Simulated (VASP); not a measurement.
Runs of VASP 6.6.1 on GaF. Symmetry: F-43m, No. 216, cubic system. The conventional cell has a = 5.154 Å, b = 5.154 Å, c = 5.154 Å, α = 90.00°, β = 90.00°, γ = 90.00°. Ga (site symmetry -43m) is surrounded by 4 F at 2.23 Å. F (site symmetry -43m) is surrounded by 4 Ga at 2.23 Å. The cell was built by a generator and needn't be a form met in nature.

```csv
task,level,spin,cell,k mesh,cutoff (eV),gap on the mesh (eV),pressure (GPa),relaxed volume (Å³/atom)
band structure,SCAN,off,as given,9 × 9 × 9,520,1.26,12.0,-
relaxation of cell and atoms,RPBE+D4,off,relaxed,9 × 9 × 9,600,(a),-0.1,(d)
relaxation of cell and atoms,revPBE+D4,off,relaxed,9 × 9 × 9,600,(c),-0.1,22.53
band structure,r2SCAN,"SOC, no magnetisation",as given,7 × 7 × 7,520,-,12.4,-
relaxation of cell and atoms,PBEsol+D4,off,relaxed,9 × 9 × 9,600,(b),0.1,21.36
band structure,r2SCAN,off,as given,9 × 9 × 9,520,1.15,12.4,-
relaxation of cell and atoms,revPBE+D3(BJ),off,relaxed,9 × 9 × 9,600,2.72,0.0,24.58
relaxation of cell and atoms,RPBE+D3,off,relaxed,9 × 9 × 9,600,2.81,0.0,25.03
```

Alike in all rows: potentials or basis VASP PAW PBE potentials, release 64 (Ga_d, F); smearing fermi-dirac 0.05 eV.

Problem. Fill in the values left out.

Solution. (a) 2.42; (b) 2.03; (c) 2.41; (d) 22.52.

Caveats: the PAW data sets were made with another functional, which shifts forces and pressure a little; the volume moved by over 15 % at a fixed basis, so the end points are rough (some runs); an odd mesh through Γ misses points on the zone boundary, where band edges often lie (some runs); the mesh misses the band edges, which the band path finds closer together (some runs).

A k mesh can miss the band edges, and rows without SOC leave out spin-orbit coupling on Ga.

Runs at the PBE level aren't shown here.

Timing: 8 timed runs behind this (inputs of 2 atoms) took 1.7 to 9.4 min of wall time each (median 2.6 min), on one MPI rank of AMD EPYC 7R13 (Zen 3) or Intel Xeon Platinum 8559C (Emerald Rapids). Of these: RPBE+D3 cell relaxation, 1.7 min; PBEsol+D4 cell relaxation, 1.9 min; SCAN band structure, 2.4 min; r2SCAN band structure, 2.9 min; revPBE+D3(BJ) cell relaxation, 3.3 min; r2SCAN band structure with spin-orbit coupling, 9.4 min. Launch command of the longest: `mpirun -np 1 vasp_ncl > vasp.out`. Each time covers all that its run computed. The hosts were shared, so the times are rough.
